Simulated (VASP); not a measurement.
# MgO: relaxation of the atoms

MgO, I4mm (no. 107), 2 atoms in the cell. PBE with D3(BJ); PAW potentials Mg, O (PBE set).

The cell is changed on purpose: last atom moved by 0.05 Å along z.

What the run is for: geometry.

## Input

INCAR:
```
GGA = PE
IVDW = 12
ISMEAR = 0
SIGMA = 0.03
LWAVE = False
LCHARG = False
ISIF = 2
NSW = 120
PREC = Accurate
LASPH = True
LREAL = False
ALGO = Normal
EDIFF = 1E-7
NELM = 120
GGA_COMPAT = False
IBRION = 2
EDIFFG = -0.002
NELMIN = 4
ENCUT = 640
EFERMI = MIDGAP
KPAR = 2
```

KPOINTS:
```
Automatic mesh
0
Gamma
  9 9 9
  0 0 0
```

POSCAR:
```
MgO
1.0
    0.0000000000      2.0970013927      2.0970013927
    2.0970013927      0.0000000000      2.0970013927
    2.0970013927      2.0970013927      0.0000000000
Mg O
1 1
Direct
    0.0000000000      0.0000000000      0.0000000000
    0.5119217900      0.5119217900      0.4880782100
```

Commands:
```
cat potpaw_PBE.64/Mg/POTCAR potpaw_PBE.64/O/POTCAR > POTCAR
mpirun -np 2 vasp_std > vasp.out
```

## Result

- Ionic steps: 3
- SCF steps in all: 24

Ionic steps:

| Step | Energy (eV) | Largest force (eV/A) | SCF steps |
|---|---|---|---|
| 1 | -12.48957 | 0.2987 | 12 |
| 2 | -12.49565 | 0.1247 | 6 |
| 3 | -12.49697 | 0.0018 | 6 |

VASP 6.6.1 took 12 s on 2 cores (Intel Xeon Platinum 8259CL @ 2.50GHz (Skylake/Cascade Lake)), a shared host.
